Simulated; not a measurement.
The calculation used an electronic-structure code, DFT PBE, scalar-relativistic, plane waves, PAW. All cells share a 420 eV cutoff and Γ-centred k meshes spaced at most about 0.3 Å⁻¹ (about 0.25 or finer for metals, 2π included). No spin polarisation.

All energies are static (0 K, no zero-point motion).

Question: Which of these relaxed structures of GeN is the lowest in energy?
A.

```xyz
4
Lattice="3.0908 0.0000 0.0000 -1.5454 2.6767 0.0000 0.0000 0.0000 7.8590" Properties=species:S:1:pos:R:3 pbc="T T T"
Ge    0.0000    0.0000    6.5876
Ge    0.0000    0.0000    1.2714
N     1.5454    0.8922    5.9430
N     0.0000    1.7845    1.9160
```

B.

```xyz
4
Lattice="3.0970 0.0000 0.0000 -1.5485 2.6821 0.0000 0.0000 0.0000 5.5499" Properties=species:S:1:pos:R:3 pbc="T T T"
Ge    0.0000    0.0000    0.0000
Ge    0.0000    0.0000    2.7749
N     0.0000    1.7881    1.3875
N     1.5485    0.8940    4.1624
```

Answer: A. The other, B, lies 0.61 eV/atom higher. Forms: A P-3m1; B nickel arsenide type, P6_3/mmc. Counting N atoms around Ge (those within 1.25 times the shortest such distance or 1.15 times the sum of covalent radii; the shortest distance is added where it is long for a bond): A has Ge 3; B has Ge 6 from 2.3 Å. A holds Ge–Ge pairs (shortest 2.54 Å); in B the shortest Ge–Ge distance is 2.77 Å, near bonding range too. Both come from invented guesses. The lowest form computed isn't among them: it has space group Pnnm (No. 58), 15.3 Å³/atom and lies 105 meV/atom below the best shown. Even the lowest of the cells shown lies +0.18 eV/atom against the elements.

No dispersion correction is applied, so the spacing and binding between layers, chains or molecules are poorly described (P-3m1), and this can change margins and order among such cells. Cells relaxed within their symmetry can be saddle points. Some types were kept out of the candidates beforehand, so the set may lack a known form.
